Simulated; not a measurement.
The calculation used DFT PBE, scalar-relativistic, plane waves, PAW. All cells share a 420 eV cutoff and Γ-centred k meshes spaced at most about 0.3 Å⁻¹ (about 0.25 or finer for metals, 2π included). No spin polarisation.

These are static total energies at zero pressure.

Two forms of CdBi3O were relaxed alike.

A.

```cif
data_structure
_symmetry_space_group_name_H-M 'Pm-3m'
_symmetry_Int_Tables_number 221
_cell_length_a 5.0223
_cell_length_b 5.0223
_cell_length_c 5.0223
_cell_angle_alpha 90.000
_cell_angle_beta 90.000
_cell_angle_gamma 90.000
_cell_volume 126.68
loop_
_atom_site_label
_atom_site_type_symbol
_atom_site_symmetry_multiplicity
_atom_site_Wyckoff_symbol
_atom_site_fract_x
_atom_site_fract_y
_atom_site_fract_z
_atom_site_occupancy
Cd1 Cd 1 a 0.00000 0.00000 0.00000 1
Bi1 Bi 3 c 0.00000 0.50000 0.50000 1
O1 O 1 b 0.50000 0.50000 0.50000 1
```

B.

```cif
data_structure
_symmetry_space_group_name_H-M 'Pm-3m'
_symmetry_Int_Tables_number 221
_cell_length_a 5.6273
_cell_length_b 5.6273
_cell_length_c 5.6273
_cell_angle_alpha 90.000
_cell_angle_beta 90.000
_cell_angle_gamma 90.000
_cell_volume 178.20
loop_
_atom_site_label
_atom_site_type_symbol
_atom_site_symmetry_multiplicity
_atom_site_Wyckoff_symbol
_atom_site_fract_x
_atom_site_fract_y
_atom_site_fract_z
_atom_site_occupancy
Cd1 Cd 1 b 0.50000 0.50000 0.50000 1
Bi1 Bi 3 c 0.50000 0.50000 0.00000 1
O1 O 1 a 0.00000 0.00000 0.00000 1
```

**Question.** Which placement of the atoms is lower in energy, and by how much?

**Answer.** A is lower, by 1.15 eV/atom. The two share one framework of sites and differ in which element sits where. A has the antiperovskite type, space group Pm-3m (No. 221), 25.3 Å³/atom and no gap on its mesh; B has the antiperovskite type, space group Pm-3m (No. 221), 35.6 Å³/atom and no gap. Counting Bi or Cd atoms around O (for each partner element, those within 1.25 times its shortest distance or 1.15 times the sum of covalent radii, where it is the nearest in units of that sum or under 1.3; the shortest distance is added where it is long for a bond), A has O 6 and B has O 12 from 4.0 Å. The denser one is the lower, and pressure would at first widen the difference. In A, Cd has 12 Bi at 3.55 Å; Bi is surrounded by 2 O at 2.51 Å, 4 Cd at 3.55 Å and 8 Bi at 3.55 Å; O has 6 Bi at 2.51 Å. In B, Cd has 6 Bi at 2.81 Å; around Bi lie 2 Cd at 2.81 Å, 4 O at 3.98 Å and 8 Bi at 3.98 Å; O has 12 Bi at 3.98 Å (long contacts). Both come from invented guesses. The lowest form computed isn't among them: it has space group P4/mmm (No. 123), 28.1 Å³/atom and lies 59 meV/atom below the best shown.

Spin–orbit coupling, which can matter for Bi, is left out.
